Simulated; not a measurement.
# BaZn in the CsCl-type structure

Level of theory: DFT, r²SCAN, scalar-relativistic, no spin polarisation; plane waves to 500 eV with PAW datasets, 8×8×8 k-mesh, Gaussian smearing of 0.05 eV. The datasets are the program's generated set soft_2.

```
Ba Zn
1.0
     4.07250    0.00000    0.00000
     0.00000    4.07250    0.00000
     0.00000    0.00000    4.07250
Ba Zn
1 1
Direct
  0.00000 0.00000 0.00000
  0.50000 0.50000 0.50000
```

The start was a prototype's sites filled with these elements, not a measured cell.

Cell and atoms are those of this level's equilibrium.

The cell has space group Pm-3m (read at 0.01 Å). In it the stress is -0.01, -0.01, -0.01, 0.00, 0.00, 0.00 GPa and the largest force component 0.000 eV/Å. Each change below starts from this cell, without further relaxation. Stress is in GPa, positive in compression, in the order xx, yy, zz, yz, xz, xy; energies are counted from the cell above and are free energies with the smearing's entropy, which match forces and stress in a metal.

**Question.** One atom was moved along a Cartesian axis, and these forces appeared. Which atom, and about how far?
| atom | Fx (eV/Å) | Fy | Fz |
| --- | --- | --- | --- |
| Ba1 | 0.000 | 0.000 | 0.083 |
| Zn2 | 0.000 | 0.000 | -0.083 |

**Answer.** Atom 2 (Zn) is moved by 0.05 Å along z; the energy changes by 2.1 meV per cell. Moving the other atom the opposite way is the same thing.

**Question.** A single strain component, atoms carried along, gave the stress -0.01, -0.01, -0.01, 0.00, -0.20, 0.00. Which component, and about how large?

**Answer.** An engineering strain of 1 % in xz; the energy changes by 0.4 meV per cell.

**Question.** All atoms and the cell are disturbed at random:
```xyz
2
Lattice="4.0376 0.0098 -0.0169 0.0098 4.1448 0.0309 -0.0169 0.0309 4.0473" Properties=species:S:1:pos:R:3 pbc="T T T"
Ba    0.0230   -0.0333   -0.0222
Zn    1.9923    2.1261    2.0529
```
Give the energy change, the stress and the forces.

**Answer.** 9.3 meV per cell; stress 0.16, -0.21, 0.09, -0.26, 0.14, -0.14 GPa.
| atom | Fx (eV/Å) | Fy | Fz |
| --- | --- | --- | --- |
| Ba1 | -0.076 | 0.106 | 0.063 |
| Zn2 | 0.076 | -0.106 | -0.063 |

Spin–orbit coupling, which matters for such heavy elements, is left out.

Run times: 4 timed runs behind this (r2SCAN single point; inputs of 2 atoms) took 8.6 to 36 s of wall time each, on 2 threads of Arm Neoverse V2. Launch command: `dft run input.yaml --threads 2 --pin off --max-ram 2662MiB --backend cpu --events-out ev --progress --plain --runs-dir out`. The hosts were shared with other jobs. The program was a development build.
